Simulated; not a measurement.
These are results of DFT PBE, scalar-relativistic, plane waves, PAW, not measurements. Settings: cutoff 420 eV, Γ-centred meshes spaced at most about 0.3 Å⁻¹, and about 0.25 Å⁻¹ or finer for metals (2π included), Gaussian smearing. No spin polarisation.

Each guess is relaxed in cell and atoms at zero pressure, on a coarse mesh first where it starts far from rest and then on a converged one. The steps can't lower the symmetry of the start, but it can rise. Energies are static (0 K, no zero-point motion).

Two unrelaxed guesses for Be₇B:

Guess 1.

```cif
data_structure
_symmetry_space_group_name_H-M 'P-43m'
_symmetry_Int_Tables_number 215
_cell_length_a 4.2342
_cell_length_b 4.2342
_cell_length_c 4.2342
_cell_angle_alpha 90.000
_cell_angle_beta 90.000
_cell_angle_gamma 90.000
_cell_volume 75.91
loop_
_atom_site_label
_atom_site_type_symbol
_atom_site_symmetry_multiplicity
_atom_site_Wyckoff_symbol
_atom_site_fract_x
_atom_site_fract_y
_atom_site_fract_z
_atom_site_occupancy
Be1 Be 4 e 0.25262 0.25262 0.25262 1
Be2 Be 3 c 0.00000 0.50000 0.50000 1
B1 B 1 a 0.00000 0.00000 0.00000 1
```

Guess 2.

```cif
data_structure
_symmetry_space_group_name_H-M 'Im-3m'
_symmetry_Int_Tables_number 229
_cell_length_a 4.9278
_cell_length_b 4.9278
_cell_length_c 4.9278
_cell_angle_alpha 90.000
_cell_angle_beta 90.000
_cell_angle_gamma 90.000
_cell_volume 119.66
loop_
_atom_site_label
_atom_site_type_symbol
_atom_site_symmetry_multiplicity
_atom_site_Wyckoff_symbol
_atom_site_fract_x
_atom_site_fract_y
_atom_site_fract_z
_atom_site_occupancy
Be1 Be 6 b 0.50000 0.00000 0.00000 1
Be2 Be 8 c 0.25000 0.25000 0.75000 1
B1 B 2 a 0.00000 0.00000 0.00000 1
```

Question: Which guess leads to the lower structure, and by how much?

Answer: Guess 2 ends lower, by 1.19 eV/atom. Guess 1: P-43m at 9.5 Å³/atom → P-43m at 13.9 Å³/atom; Guess 2: Im-3m at 7.5 Å³/atom → Im-3m at 7.6 Å³/atom. Counting Be atoms around B (those within 1.25 times the shortest such distance or 1.15 times the sum of covalent radii; a plus sign parts nearer from farther groups; the shortest distance is added where it is long for a bond), the end of guess 1 has B 4 and the end of guess 2 has B 8+6 from 2.1 Å. End of guess 1. Conventional cell: a = 4.806 Å. Be on a site of symmetry 3m is surrounded by 1 B at 1.73 Å and 3 Be at 2.22 Å; Be on a site of symmetry -42m is surrounded by 4 Be at 2.22 Å; B is surrounded by 4 Be at 1.73 Å. End of guess 2. Conventional cell: a = 4.955 Å. Be on a site of symmetry 4/mmm has 8 Be at 2.15 Å, 2 B at 2.48 Å and 4 Be at 2.48 Å; Be on a site of symmetry -3m is surrounded by 2 B at 2.15 Å, 6 Be at 2.15 Å and 6 Be at 2.48 Å; B has 8 Be at 2.15 Å and 6 Be at 2.48 Å.

Ends held by symmetry can be saddle points. Even the lowest of the cells shown lies +0.27 eV/atom against the elements. Some candidate types were left out of the draw beforehand, so a known form may be missing.
